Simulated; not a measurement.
A trial structure of CsLaGe was built thus: random cell by space group and Wyckoff sites (R-3m, No. 166). The dimensions are guesses.

Space group R-3m:H (No. 166). a = 6.946 Å, b = 6.946 Å, c = 16.843 Å, α = 90.00°, β = 90.00°, γ = 120.00°
```csv
atom,site,symmetry,x,y,z
Cs,3b,-3m,0.3333,0.6667,0.1667
Cs,3a,-3m,0.0000,0.0000,0.0000
La,6c,3m,0.3333,0.6667,0.0061
Ge,6c,3m,0.3333,0.6667,0.4468
```

Computed with an electronic-structure code, DFT PBE, scalar-relativistic, plane waves, PAW. Cutoff 420 eV, Gaussian smearing, Γ-centred meshes. Cell and atoms relax first on a coarse mesh and then on a converged one. In between, the cell is made exact in the group found at 0.06 Å. The steps can't lower the symmetry of their start. No spin polarisation.

A guess keeps its type if space group and coordination stay and the shape of the cell changes little (axis ratios within about 15 %, angles within 6°); the volume may change.

Question: Does it keep its structure type, or change into something else?

Answer: It doesn't keep its type. The symmetry stays R-3m (No. 166). The volume per atom grows by 18.4 %, from 39.1 to 46.3 Å³. The shortest distance goes from 2.01 Å (La–Ge) to 3.07 Å (La–Ge). The ratio c/a of the conventional cell changes by a factor of 2.32. Counting neighbours within 15 % of an atom's shortest distance, the start has Cs 2/8, Ge 1, La 1 and the end Cs 2/12, Ge 4, La 7. In detail, at the end around Cs on its first site lie 2 La at 3.83 Å; La is surrounded by 4 Ge at 3.07–3.22 Å, 3 Cs at 3.49 Å, 1 Cs at 3.83 Å and 3 La at 4.22 Å; Ge is surrounded by 4 La at 3.07–3.22 Å and 3 Cs at 3.63 Å; 1 more site not described.

```
CELL_PARAMETERS angstrom
2.77565 1.60252 10.40503
-2.77565 1.60252 10.40503
0.00000 -3.20505 10.40503
ATOMIC_POSITIONS crystal
Cs 0.50000 0.50000 0.50000
Cs 0.00000 0.00000 0.00000
La 0.37721 0.37721 0.37721
La 0.62279 0.62279 0.62279
Ge 0.72103 0.72103 0.72103
Ge 0.27897 0.27897 0.27897
```

Energies over the elements count from the elements' standard structures at the same level, with no fitted energy shifts.

Question: At what energy does it end?

Answer: −0.035 eV/atom. It lies below the elements, which doesn't yet make it stable against other compounds or structures.

The last run used a 6×6×6 mesh for its 6-atom cell and Gaussian smearing of 0.01 eV. A structure relaxed within its symmetry needn't be a true minimum.

In counts of neighbours, a slash parts the counts of unlike sites.

Wall time of the runs with 6 atoms in the input, where recorded: PBE single point, 4.8 s; PBE cell relaxation (3 runs), 3 to 3.4 min each. They ran on one thread of Arm Neoverse V2. Launch command: `dft run input.yaml --threads 1 --pin off --max-ram 2560MiB --backend cpu --events-out ev --progress --plain --runs-dir out`. Each time covers all that its run computed. The hosts were shared with other jobs. The program was a development build.
